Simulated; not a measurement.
Si in the 4H polytype structure at its r2SCAN geometry, run in a PAW code at 4 levels of theory. No spin polarisation. The prototype was imposed, so other structures may be more stable.

The LDA input:
```yaml
crystal:
  lattice:
    - [3.8401748445, 0.0, 0.0]
    - [-1.9200874223, 3.3256889703, 0.0]
    - [0.0, 0.0, 12.6236709107]
  atoms:
    - { symbol: Si, position: [0.0, 0.0, 0.0005516775] }
    - { symbol: Si, position: [0.3333333333, 0.6666666667, 0.2496687365] }
    - { symbol: Si, position: [0.0, 0.0, 0.5005516775] }
    - { symbol: Si, position: [0.6666666667, 0.3333333333, 0.7496687365] }
    - { symbol: Si, position: [0.0, 0.0, 0.1869483225] }
    - { symbol: Si, position: [0.3333333333, 0.6666666667, 0.4378312635] }
    - { symbol: Si, position: [0.0, 0.0, 0.6869483225] }
    - { symbol: Si, position: [0.6666666667, 0.3333333333, 0.9378312635] }
kpoints:
  mp_grid: { grid: [12, 12, 2] }
  band_path:
    path:
      - [0.0, 0.0, 0.0]
      - [0.5, 0.0, 0.0]
      - [0.3333333333, 0.3333333333, 0.0]
      - [0.0, 0.0, 0.5]
      - [0.5, 0.0, 0.5]
      - [0.3333333333, 0.3333333333, 0.5]
      - [0.0, 0.455729, 0.0]
    npoints: 1
hamiltonian:
  xc: lda
scf:
  occupations: { method: fixed }
  n_extra_bands: 6
output:
  forces: true
  stress: true
  eigenvalues: true
  write_density: true
  write_potential: true
  elf: true
  volumetric_format: npy
```

Main results, then, where recorded, the levels near the gap in eV from the Fermi energy (columns number the bands from 0), one row a point of the path (Γ, M, K, A, L, H, Γ–M (0.91)):
```
Crystal: 8 atoms, lattice volume = 161.220 Å³
Symmetry: 24 space group operations
Space group: P63/mmc (ITA 194)
```
```
Basis set: ecut = 420 eV, 3151 PW (Γ)
k-points: 38 of 288
SCF 1 converged in 6 iterations: F = -4869.141217 eV  dr2 = 8.20e-9
Free energy (F): -4869.141217 eV
Fermi energy:    6.095100 eV
--- Forces (eV/Å), atoms counted from 1 ---
  atom   1  Si      0.00000      0.00000    -0.00500
  atom   2  Si      0.00000      0.00000    -0.00631
  atom   3  Si      0.00000      0.00000    -0.00500
  atom   4  Si      0.00000      0.00000    -0.00631
  atom   5  Si      0.00000      0.00000      0.00500
  atom   6  Si      0.00000      0.00000      0.00631
  atom   7  Si      0.00000      0.00000      0.00500
  atom   8  Si      0.00000      0.00000      0.00631
--- Stress (GPa, compression-positive) ---
       -2.170384       0.000000       0.000000
        0.000000      -2.170384       0.000000
        0.000000       0.000000      -2.225839
  P = ⅓ Tr σ = -2.1889 GPa (-21.889 kbar)
```
```tsv
band_12	band_13	band_14	band_15	band_16	band_17	band_18
-0.754	-0.165	0.000	0.000	1.160	1.635	2.014
-2.285	-2.222	-1.707	-1.302	0.475	0.651	0.982
-3.453	-2.652	-2.652	-1.843	1.679	2.130	2.130
-0.302	-0.302	-0.302	-0.302	1.317	1.317	2.470
-2.488	-2.488	-1.659	-1.659	0.664	0.664	1.842
-2.710	-2.710	-2.365	-2.365	1.183	1.183	3.052
-2.266	-2.256	-1.724	-1.284	0.465	0.752	1.004
```

LDA gives an indirect gap of 0.46 eV, from Γ to Γ–M (0.91 of the way from Γ); the least direct gap is 1.16 eV at Γ.

r2SCAN. Against the first input these blocks differ (the band path and keys that only write files left aside):
```yaml
hamiltonian:
  xc: r2scan
```

```
Basis set: ecut = 500 eV, 4049 PW (Γ)
k-points: 38 of 288
SCF 1 converged in 6 iterations: F = -5112.498103 eV  dr2 = 2.98e-8
Free energy (F): -5112.498103 eV
Fermi energy:    6.206786 eV
--- Forces (eV/Å), atoms counted from 1 ---
  atom   1  Si      0.00000      0.00000      0.00078
  atom   2  Si      0.00000      0.00000      0.00163
  atom   3  Si      0.00000      0.00000      0.00078
  atom   4  Si      0.00000      0.00000      0.00163
  atom   5  Si      0.00000      0.00000    -0.00078
  atom   6  Si      0.00000      0.00000    -0.00163
  atom   7  Si      0.00000      0.00000    -0.00078
  atom   8  Si      0.00000      0.00000    -0.00163
--- Stress (GPa, compression-positive) ---
        0.003628       0.000000       0.000000
        0.000000       0.003628       0.000000
        0.000000       0.000000      -0.005697
  P = ⅓ Tr σ = 0.0005 GPa (0.005 kbar)
```
```tsv
band_12	band_13	band_14	band_15	band_16	band_17	band_18
-0.803	-0.174	0.000	0.000	1.605	2.063	2.454
-2.422	-2.348	-1.804	-1.389	0.766	0.984	1.361
-3.600	-2.782	-2.782	-1.964	2.038	2.432	2.432
-0.321	-0.321	-0.321	-0.321	1.760	1.760	2.814
-2.573	-2.573	-1.763	-1.763	0.963	0.963	2.210
-2.833	-2.833	-2.499	-2.499	1.479	1.479	3.439
-2.402	-2.381	-1.816	-1.370	0.757	1.085	1.371
```

The r2SCAN gap is indirect, 0.76 eV (Γ to Γ–M (0.91 of the way from Γ)), below the direct gap of 1.60 eV at Γ. The mean stress is close to zero (0.00 GPa).

r2SCANh. Against the first input these blocks differ (the band path and keys that only write files left aside):
```yaml
kpoints:
  mp_grid: { grid: [6, 6, 2] }
hamiltonian:
  xc: r2scanh
```

```
Basis set: ecut = 500 eV, 4049 PW (Γ)
k-points: 14 of 72
SCF 1 stopped early in 5 iterations: F = -5112.449347 eV  dr2 = 2.04e-6
SCF 2 stopped early in 6 iterations: F = -5111.875320 eV  dr2 = 2.35e-7
hybrid outer 1: dexx = +8.475e-4 eV, tail = 5.66e-7 eV
SCF 3 converged in 2 iterations: F = -5111.875318 eV  dr2 = 5.07e-10
hybrid outer 2: dexx = +1.229e-9 eV, tail = 1.11e-9 eV, Δε = 1.87e-4 eV, ΔF = 2.38e-5 eV/Å
Free energy (F): -5111.875318 eV
Fermi energy:    5.979754 eV
--- Forces (eV/Å), atoms counted from 1 ---
  atom   1  Si      0.00000      0.00000    -0.00899
  atom   2  Si      0.00000      0.00000    -0.00567
  atom   3  Si      0.00000      0.00000    -0.00899
  atom   4  Si      0.00000      0.00000    -0.00567
  atom   5  Si      0.00000      0.00000      0.00899
  atom   6  Si      0.00000      0.00000      0.00567
  atom   7  Si      0.00000      0.00000      0.00899
  atom   8  Si      0.00000      0.00000      0.00567
--- Stress (GPa, compression-positive) ---
       -0.289206       0.000000       0.000000
        0.000000      -0.289206       0.000000
        0.000000       0.000000      -0.509955
  P = ⅓ Tr σ = -0.3628 GPa (-3.628 kbar)
```
```tsv
band_12	band_13	band_14	band_15	band_16	band_17	band_18
-0.832	-0.168	0.000	0.000	2.058	2.532	2.932
-2.513	-2.431	-1.862	-1.442	1.198	1.417	1.801
-3.739	-2.879	-2.879	-2.032	2.507	2.896	2.896
-0.329	-0.329	-0.329	-0.329	2.218	2.218	3.323
-2.656	-2.656	-1.828	-1.828	1.400	1.400	2.678
-2.934	-2.934	-2.589	-2.589	1.921	1.921	3.948
-2.491	-2.465	-1.873	-1.421	1.188	1.521	1.811
```

With r2SCANh the valence top lies at Γ and the conduction bottom at Γ–M (0.91 of the way from Γ), 1.19 eV higher; the smallest vertical gap, at Γ, is 2.06 eV. With the atoms held, the mean pressure is -0.4 GPa (compression positive). The stress of a hybrid is loosely converged here.

Question: In the first input these blocks are replaced (the band path and keys that only write files left aside):
```yaml
kpoints:
  mp_grid: { grid: [6, 6, 2] }
hamiltonian:
  xc: hse06
```
What comes out?

Answer:
```
Basis set: ecut = 420 eV, 3151 PW (Γ)
k-points: 14 of 72
SCF 1 stopped early in 5 iterations: F = -5086.365639 eV  dr2 = 2.07e-6
Exchange kernel: α = 0.2500, screened, ω = 0.2079 Å⁻¹, Wigner–Seitz truncation, v(0) = 1046.6361 eV·Å³, q-mesh 6×6×2
SCF 2 stopped early in 7 iterations: F = -5090.273368 eV  dr2 = 1.29e-6
hybrid outer 1: dexx = +1.663e-2 eV, tail = 1.30e-5 eV
SCF 3 converged in 5 iterations: F = -5090.273274 eV  dr2 = 7.65e-10
hybrid outer 2: dexx = +7.322e-7 eV, tail = 3.54e-9 eV, Δε = 7.64e-4 eV, ΔF = 1.36e-3 eV/Å
Free energy (F): -5090.273274 eV
Fermi energy:    5.952483 eV
--- Forces (eV/Å), atoms counted from 1 ---
  atom   1  Si      0.00000      0.00000    -0.01961
  atom   2  Si      0.00000      0.00000    -0.00332
  atom   3  Si      0.00000      0.00000    -0.01961
  atom   4  Si      0.00000      0.00000    -0.00332
  atom   5  Si      0.00000      0.00000      0.01961
  atom   6  Si      0.00000      0.00000      0.00332
  atom   7  Si      0.00000      0.00000      0.01961
  atom   8  Si      0.00000      0.00000      0.00332
--- Stress (GPa, compression-positive) ---
       -0.109724       0.000000       0.000000
        0.000000      -0.109724       0.000000
        0.000000       0.000000      -0.409393
  P = ⅓ Tr σ = -0.2096 GPa (-2.096 kbar)
```
```tsv
band_12	band_13	band_14	band_15	band_16	band_17	band_18
-0.816	-0.169	0.000	0.000	1.950	2.447	2.854
-2.504	-2.426	-1.852	-1.434	1.134	1.353	1.715
-3.748	-2.866	-2.866	-2.020	2.437	2.848	2.848
-0.319	-0.319	-0.319	-0.319	2.116	2.116	3.308
-2.646	-2.646	-1.817	-1.817	1.339	1.339	2.615
-2.932	-2.932	-2.579	-2.579	1.875	1.875	3.885
-2.483	-2.460	-1.862	-1.413	1.124	1.457	1.730
```
HSE06 gives an indirect gap of 1.12 eV, from Γ to Γ–M (0.91 of the way from Γ); the least direct gap is 1.95 eV at Γ. The mean stress, -0.2 GPa, is small, and the program warns that its thresholds are loose for a hybrid's stress.

The hybrids run on coarser meshes, which limits their stresses and small splittings of levels.

Totals of different functionals can't be compared.

The meshes of the hybrids are coarse, so their gaps aren't converged to the digits shown.

Time and hardware: 7 timed runs behind this (inputs of 8 atoms) took 1.6 to 55 s of wall time each (median 7.9 s), on 4 threads of Intel Xeon 6975P-C (Granite Rapids). For example: LDA single point, 1.6 s; r2SCAN single point, 2.8 s; r2SCAN relaxation, 9.4 s; HSE06 single point, 43 s; r2SCANh single point, 55 s. Launch command: `dft run input.yaml --threads 4 --pin off --max-ram 7372MiB --backend cpu --events-out ev --progress --plain --runs-dir out`. The times give a sense of scale, and aren't a controlled comparison. The hosts were shared, so the times are rough. The program was a development build.
